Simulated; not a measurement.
Trial structure of TmCl, not yet relaxed:

```
Tm Cl
1.0
    -2.22171    2.22171    2.96413
     2.22171   -2.22171    2.96413
     2.22171    2.22171   -2.96413
Tm Cl
1 1
Direct
  0.00000 0.00000 0.00000
  0.25000 0.75000 0.50000
```

Level of theory: DFT PBE, scalar-relativistic, plane waves, PAW, and for the lanthanide a 4f-in-core norm-conserving potential. Settings: cutoff 690 eV, Γ-centred mesh 6×6×6 on the computed 2-atom cell, Gaussian smearing of 0.10 eV; no spin polarisation.

The zero of energy is the elements' standard structures at the same level (Cl₂ as a molecule); no fitted shifts are applied.

Problem. Estimate its pressure, forces and energy as it stands.

Solution. The pressure is -1.0 GPa (the mean over three directions, positive in compression), the largest force is 0.00 eV/Å (symmetry fixes the atoms), and the energy is −0.78 eV/atom against the elements. The shortest distance is 2.67 Å.

Problem. Is it a good guess?

Solution. A fair one: relaxing gains under 0.1 eV/atom (the start's value is from the coarse mesh, so the gain is rough) in 7 ionic steps and ends at −0.79 eV/atom on the finer mesh. The symmetry goes from I-4m2 (No. 119) to F-43m (No. 216). The end has the zinc blende type. The volume per atom shrinks by 2.2 %, from 29.3 to 28.6 Å³. The shortest distance goes from 2.67 Å (Tm–Cl) to 2.65 Å (Tm–Cl). Conventional cell: a = 6.117 Å. Tm has 4 Cl at 2.65 Å; around Cl lie 4 Tm at 2.65 Å.

The last run used an 18×18×18 mesh for its 2-atom cell and Gaussian smearing of 0.10 eV. The end has I-4m2 (No. 119) at a tolerance of 0.01 Å; the cell shown is made exact in the group found at 0.05 Å. The relaxation can't lower the symmetry of the start, and the grade says only how near the guess is to its own end. A structure relaxed within its symmetry needn't be a true minimum. Another cell of TmCl relaxed alike, in P6_3/mmc, lies 0.43 eV/atom lower, so this cell isn't the stable form at this level.

The lanthanide is trivalent by construction, without f bands, f moments or other valences. The reference runs of the other elements, and any phases without the lanthanide, used 420 eV, which shifts energies against them by under 10 meV/atom. The lanthanide's reference is the lowest of its hcp, dhcp and fcc cells.

Wall-clock times, where recorded: PBE single point (2 atoms), 9 s; PBE cell relaxation (2 runs, 2 to 4 atoms), 2.2 to 26 min each. They ran on one thread of Intel Xeon at 2.5 GHz (Skylake/Cascade Lake). Launch command: `dft run input.yaml --threads 1 --pin off --max-ram 2560MiB --backend cpu --events-out ev --progress --plain --runs-dir out`. Each time covers all that its run computed. The hosts were shared, so the times are rough. The program was a development build.
